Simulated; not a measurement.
Trial structure of WF5, not yet relaxed:

```cif
data_structure
_symmetry_space_group_name_H-M 'P6/mmm'
_symmetry_Int_Tables_number 191
_cell_length_a 4.2723
_cell_length_b 4.2723
_cell_length_c 5.7635
_cell_angle_alpha 90.000
_cell_angle_beta 90.000
_cell_angle_gamma 120.000
_cell_volume 91.10
loop_
_atom_site_label
_atom_site_type_symbol
_atom_site_symmetry_multiplicity
_atom_site_Wyckoff_symbol
_atom_site_fract_x
_atom_site_fract_y
_atom_site_fract_z
_atom_site_occupancy
W1 W 1 a 0.00000 0.00000 0.00000 1
F1 F 2 e 0.00000 0.00000 0.68057 1
F2 F 3 f 0.50000 0.00000 0.00000 1
```

These are results of DFT PBE, scalar-relativistic, plane waves, PAW, not measurements. Settings: cutoff 420 eV, Γ-centred mesh 6×6×4 on the computed 6-atom cell, Gaussian smearing of 0.10 eV; collinear spin from starting moments 0.0 0.0 0.0 0.0 0.0 0.0 μB.

Energies over the elements count from the elements' standard structures at the same level (F₂ as a molecule), with no fitted energy shifts.

Question: What does a single point on this coarse mesh give?

Answer: The pressure is 6.7 GPa (the mean over three directions, positive in compression), the largest force is 0.89 eV/Å, and the energy is −1.89 eV/atom against the elements. The shortest distance is 1.84 Å.

Question: How much does it gain on relaxing, and where does it end?

Answer: Relaxing gains under 0.1 eV/atom (the start's value is from the coarse mesh, so the gain is rough) in 26 ionic steps and ends at −1.96 eV/atom on the finer mesh. The symmetry stays P6/mmm (No. 191). The volume per atom grows by 22.7 %, from 15.2 to 18.6 Å³. The shortest distance goes from 1.84 Å (W–F) to 1.86 Å (W–F). The ratio c/a of the conventional cell changes by a factor of 1.18. Conventional cell: a = 4.326 Å, c = 6.897 Å. W is surrounded by 2 F at 1.86 Å and 6 F at 2.16 Å; F on a site of symmetry 6mm has 1 W at 1.86 Å; F on a site of symmetry mmm has 2 W at 2.16 Å and 4 F at 2.16 Å.

The last run used collinear spin, a 12×12×6 mesh (in the run's order of axes) for its 6-atom cell and Gaussian smearing of 0.10 eV. Weakly bound directions are ill-defined at this level, which has no dispersion term. These runs have no spin–orbit coupling, which can matter for W. Another magnetic order may lie lower. The relaxation can't lower the symmetry of the start. A structure relaxed within its symmetry needn't be a true minimum. Another cell of WF5 relaxed alike, in I4/m, lies 0.53 eV/atom lower, so this cell isn't the stable form at this level.

Wall-clock times with 6 atoms in the input, where recorded: PBE single point, 5.3 s; PBE cell relaxation (3 runs), 54 s to 3.7 min each. They ran on one thread of Intel Xeon 6975P-C (Granite Rapids). Launch command: `dft run input.yaml --threads 1 --pin off --max-ram 2560MiB --backend cpu --events-out ev --progress --plain --runs-dir out`. This isn't a like-for-like benchmark. The hosts were shared, and the program was a development build.
